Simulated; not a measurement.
# BaCo2As2: the cost of one run

Computed with an electronic-structure code (DFT PBE, scalar-relativistic, plane waves, PAW, unless a step's input says otherwise).

1 further run of the same task is left out (it didn't finish).

## Step 1: The starting structure

It takes space group I4/mmm (No. 139, tetragonal). Conventional cell: a = 3.967 Å, b = 3.967 Å, c = 12.599 Å, α = 90.00°, β = 90.00°, γ = 90.00°. Ba (site symmetry 4/mmm) is surrounded by 8 As at 3.40 Å and 8 Co at 3.72 Å. Around Co (site symmetry -4m2) lie 4 As at 2.33 Å. Around As (site symmetry 4mm) lie 4 Co at 2.33 Å.

Structure file:

```
Ba Co As
1.0
    -1.98354    1.98354    6.29955
     1.98354   -1.98354    6.29955
     1.98354    1.98354   -6.29955
Ba Co As
1 2 2
Direct
  0.00000 0.00000 0.00000
  0.75000 0.25000 0.50000
  0.25000 0.75000 0.50000
  0.65318 0.65318 0.00000
  0.34682 0.34682 0.00000
```

It goes back to an entry of the Materials Project.

It is the result of an earlier relaxation at this level (volume 19.83 Å³/atom; gap on the mesh: none (metal), site moments up to 0.5 μB).

## Step 2: Back to the database's cell

Input file input.yaml:

```yaml
crystal:
  lattice:
    - [-2.0009678431, 2.0009678431, 6.1956056272]
    - [2.0009678431, -2.0009678431, 6.1956056272]
    - [2.0009678431, 2.0009678431, -6.1956056272]
  atoms:
    - { symbol: Ba, position: [0.0, 0.0, 0.0] }
    - { symbol: Co, position: [0.75, 0.25, 0.5], spin: 0.52 }
    - { symbol: Co, position: [0.25, 0.75, 0.5], spin: 0.52 }
    - { symbol: As, position: [0.65708188, 0.65708188, 0.0] }
    - { symbol: As, position: [0.34291812, 0.34291812, 0.0] }
basis:
  ecutwfc: 420
kpoints:
  mp_grid: { grid: [12, 12, 12] }
hamiltonian:
  xc: pbe
scf:
  occupations: { method: gaussian, width: 0.1 }
output:
  forces: true
  stress: true
  eigenvalues: true
  populations: true
magnetization:
  spin_polarized: true
```

Launch:

```sh
$ dft run input.yaml --threads 2 --pin off --max-ram 5120MiB --backend cpu --events-out ev --progress --plain --runs-dir out
```

Q: Estimate wall time and peak memory on 2 threads of Arm Neoverse V1, shared host.

About 93 s, with a peak of 1.1 GiB.
